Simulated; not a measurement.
Relaxing NbSb2

All numbers below come from DFT PBE, scalar-relativistic, plane waves, PAW. Cutoff 420 eV, Γ-centred k mesh, Gaussian smearing, no spin polarisation in the final step.

NbSb2 was placed on the rutile structure type (P4_2/mnm, No. 136), with Nb in place of Ti, Sb in place of O, at a guessed volume.

```yaml
crystal:
  lattice:
    - [5.98072, 0.00000, 0.00000]
    - [0.00000, 5.98072, 0.00000]
    - [0.00000, 0.00000, 3.85219]
  atoms:
    - { symbol: Nb, position: [0.00000, 0.00000, 0.00000] }
    - { symbol: Nb, position: [0.50000, 0.50000, 0.50000] }
    - { symbol: Sb, position: [0.30600, 0.30600, 0.00000] }
    - { symbol: Sb, position: [0.19400, 0.80600, 0.50000] }
    - { symbol: Sb, position: [0.69400, 0.69400, 0.00000] }
    - { symbol: Sb, position: [0.80600, 0.19400, 0.50000] }
```

Cell and atoms relax at zero pressure; the relaxation can't lower the symmetry of the start. After a coarse first stage the cell is made exact in the group found at 0.06 Å.

The zero of energy is the elements' standard structures at the same level; no fitted shifts are applied.

Task: What does it relax into?

Result: It keeps P4_2/mnm (No. 136). The result has the rutile structure. Conventional cell: a = 7.001 Å, c = 3.471 Å. Nb is coordinated by 6 Sb at 2.76–2.80 Å and 2 Nb at 3.47 Å; around Sb lie 3 Nb at 2.76–2.80 Å.

Space group P4_2/mnm (No. 136). a = 7.001 Å, b = 7.001 Å, c = 3.471 Å, α = 90.00°, β = 90.00°, γ = 90.00°
```tsv
atom	site	symmetry	x	y	z
Nb	2a	m.mm	0.0000	0.0000	0.0000
Sb	4f	m.2m	0.2830	0.2830	0.0000
```

Task: What are its volume, energy, density and gap?

Result: The volume per atom is 28.35 Å³ and the density is 6.57 g/cm³. The energy over the elements is 0.09 eV/atom and the gap on the 6×6×10 mesh is 0 eV (a metal).

The final run used a 6×6×10 mesh on its 6-atom cell and 0.10 eV smearing. For metals, differences of a few meV/atom aren't resolved. Spin–orbit coupling is left out. A structure relaxed within its symmetry needn't be a true minimum.

Cost: 4 runs of about 4.8 core-minutes in all, on Intel Xeon Platinum 8488C (Sapphire Rapids) (shared hosts).